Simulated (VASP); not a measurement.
Here is a VASP 6.6.1 calculation.

INCAR

```
PREC = Accurate ; ENCUT = 400
EDIFF = 1E-7 ; ISMEAR = 0
SIGMA = 0.01 ; LREAL = F
LASPH = T ; NELM = 60
ALGO = Fast ; ISIF = 2
LWAVE = F ; LCHARG = F
GGA = MK ; LUSE_VDW = T
AGGAC = 0.0 ; PARAM1 = 0.1234
PARAM2 = 0.711357 ; ZAB_VDW = -1.8867
IBRION = 2 ; NSW = 120
EDIFFG = -0.03 ; ISYM = 0
```

File KPOINTS:

```
Automatic mesh
0
Gamma
  1 1 1
```

File POSCAR:

```
N
1.0
   11.4414717937      0.0000000000      0.0000000000
    0.0000000000     11.9414717937      0.0000000000
    0.0000000000      0.0000000000     12.4414717937
N
2
Selective dynamics
Direct
    0.5214622657      0.5159199176      0.4621639703  F F F
    0.4785377343      0.4924542595      0.5378360297  T T T
```

Potentials or basis: VASP PAW PBE potentials, release 64 (N).

Command:

```bash
$ cat potpaw_PBE.64/N/POTCAR > POTCAR
$ mpirun -np 1 vasp_gam > vasp.out
```

Problem. Estimate the energy gained by relaxing.

Solution. 10.7 meV/atom.

Problem. Predict the gap between the frontier levels.

Solution. 8.05 eV.

Step by step:
```csv
step,energy change (eV),largest force (eV/Å),pressure (GPa)
1,0.0000,2.6570,-0.02
2,0.6940,11.0362,-0.51
3,-0.0213,0.0871,-0.11
4,-0.0213,0.0064,-0.11
```

Caveat: the cutoff is under 1.25 times the usual one of these potentials, so pressure, stress and relaxed cells hold a basis-set (Pulay) error; the standard files for N, O and F lose accuracy on very short bonds; the PAW data sets were made with another functional, which shifts forces and pressure a little.

The rev-vdW-DF2 relaxation behind this (2 atoms in its input) needed 69 min (wall time) on one MPI rank of Intel Xeon Platinum 8259CL (Skylake/Cascade Lake). The host was shared, so the time is rough.
